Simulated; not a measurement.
# ²³Na NMR of the central transition in Na₄C₂SeS₅

Cell: a Materials Project structure (computed, not necessarily an observed phase), relaxed with r2SCAN at fixed cell and then changed (atom 11 (S) replaced by Se, ions relaxed).

```cif
data_structure
_symmetry_space_group_name_H-M 'P 1'
_symmetry_Int_Tables_number 1
_cell_length_a 6.0044
_cell_length_b 6.0044
_cell_length_c 8.6287
_cell_angle_alpha 104.510
_cell_angle_beta 104.510
_cell_angle_gamma 64.354
_cell_volume 267.87
loop_
_atom_site_label
_atom_site_type_symbol
_atom_site_fract_x
_atom_site_fract_y
_atom_site_fract_z
_atom_site_occupancy
Na1 Na 0.42840 0.82615 0.61002 1
Na2 Na 0.16913 0.56717 0.88912 1
Na3 Na 0.82604 0.42752 0.10036 1
Na4 Na 0.58074 0.16351 0.39213 1
C5 C 0.90788 0.08999 0.75200 1
C6 C 0.09146 0.90460 0.24574 1
S7 S 0.64022 0.36160 0.75284 1
S8 S 0.36572 0.64474 0.24995 1
S9 S 0.90971 0.82433 0.61735 1
S10 S 0.17655 0.08194 0.88507 1
Se11 Se 0.07716 0.20025 0.39377 1
S12 S 0.82699 0.90819 0.11164 1
```

Atom numbers follow the list; atoms alike are taken as one site, whose name carries the number of the first.

Method: Kohn–Sham DFT, r2SCAN, plane waves and PAW, scalar-relativistic, 500 eV cutoff, Γ-centred 5×5×4 k-points, Fermi–Dirac smearing 0.02 eV.

²³Na has I = 3/2 and Q = 104.0 mb (Pyykkö 2018); at 18.8 T its Larmor frequency is ν₀ = 211.9 MHz. Only the quadrupole interaction is simulated: positions count from each site's isotropic chemical shift, and J coupling is left out, as are shift anisotropy and dipolar coupling, which fast spinning averages.

(1) Simulate the second-order pattern (fast magic-angle spinning, Gaussian broadening 0.02 kHz) of site Na1 (5 S at 2.87–3.14 Å, 1 Se at 3.00 Å).

Results:

(1) The calculation gives C_Q = 1.15 MHz and η = 0.89, so ν_Q = 0.574 MHz and the centre of gravity lies at -0.926 ppm (-0.196 kHz).

```tsv
offset (kHz)	height
-0.4651	0
-0.4525	1
-0.4399	4
-0.4272	9
-0.4146	14
-0.4019	18
-0.3893	19
-0.3767	19
-0.3640	20
-0.3514	21
-0.3387	22
-0.3261	23
-0.3135	24
-0.3008	25
-0.2882	27
-0.2755	29
-0.2629	33
-0.2503	48
-0.2376	76
-0.2250	98
-0.2123	100
-0.1997	96
-0.1871	81
-0.1744	66
-0.1618	56
-0.1491	51
-0.1365	46
-0.1238	43
-0.1112	40
-0.0986	38
-0.0859	36
-0.0733	34
-0.0606	32
-0.0480	31
-0.0354	30
-0.0227	28
-0.0101	23
0.0026	10
0.0152	1
0.0278	0
```

The relaxation (6 steps) took 3.9 min of wall time (15 min of CPU time) and 2 GiB at its peak, on 4 threads of Arm Neoverse V1 (aarch64; 8 cores open to the job, memory cap 8.0 GiB, no GPU), a shared host with a load of 0.4 a core.
